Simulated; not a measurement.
Two free-standing sheets computed with a PAW code: MoSi₂N₄ (MoSi₂N₄-type monolayer, relaxed with r2SCAN, a = 2.893 Å); WGe₂N₄ (MoSi₂N₄-type monolayer, relaxed with r2SCAN, a = 2.998 Å). These are one-electron levels of isolated sheets against the vacuum level; interface dipoles and quasiparticle corrections are left out. No spin polarisation and no zero-point or thermal terms; whether a cell exists isn't addressed.

| level | MoSi₂N₄ valence top (eV) | MoSi₂N₄ conduction bottom (eV) | WGe₂N₄ valence top (eV) | WGe₂N₄ conduction bottom (eV) |
| --- | --- | --- | --- | --- |
| r2SCAN | -5.43 | -3.54 | -5.31 | -3.91 |
| HSE06 | -5.86 | -3.50 | -5.55 | -3.82 |
| PBE0 | -6.23 | -3.18 | -5.89 | -3.50 |

**Work out the band offsets of the pair with HSE06.** Valence offset: -5.55 − (-5.86) = 0.31 eV, with WGe₂N₄ on top. Conduction offset: |-3.50 − (-3.82)| = 0.32 eV, with WGe₂N₄ lower.

**Which type of alignment is that, and where do carriers collect?** Type I: both edges of WGe₂N₄ lie inside the gap of MoSi₂N₄, so electrons and holes collect in WGe₂N₄. All levels in the table give this type.

**What is the lattice mismatch?** (2.998 − 2.893)/2.893 = +3.6 %, so a stack forms a moiré pattern or strains both layers.

**Do the edges of MoSi₂N₄ straddle the water redox levels at pH 0, −4.44 and −5.67 eV?** The conduction bottom, -3.50 eV, lies 0.94 eV above H⁺/H₂, and the valence top, -5.86 eV, 0.19 eV below O₂/H₂O: yes, before overpotentials and solvation.

Spin-orbit coupling is left out, which matters wherever the heavy atoms make up the band edges.

Where an edge lies off the special points, it is a point of the mesh or the k point where a search put PBE's edge or least direct gap, reused for the other functionals, whose own edges may lie a little apart.

The meshes of the hybrids are coarse, so their gaps aren't converged to the digits shown.

For some runs the program warns that the potential is rough where the density is thin, which bears on empty states near the vacuum.

Wall-clock times with 7 atoms in the input: PBE band structure (2 runs), 9.8 to 12 s each; r2SCAN single point (2 runs), 14 to 19 s each; PBE relaxation (2 runs), 28 to 48 s each; r2SCAN relaxation (2 runs), 55 to 63 s each; PBE0 single point (2 runs), 86 s to 2 min each; HSE06 single point (2 runs), 85 s to 2.1 min each. They ran on 4 threads of Arm Neoverse V1 or Arm Neoverse V2. Launch command: `dft run input.yaml --threads 4 --pin off --max-ram 5529MiB --backend cpu --events-out ev --progress --plain --runs-dir out`. This isn't a like-for-like benchmark. The hosts were shared, and the program was a development build.
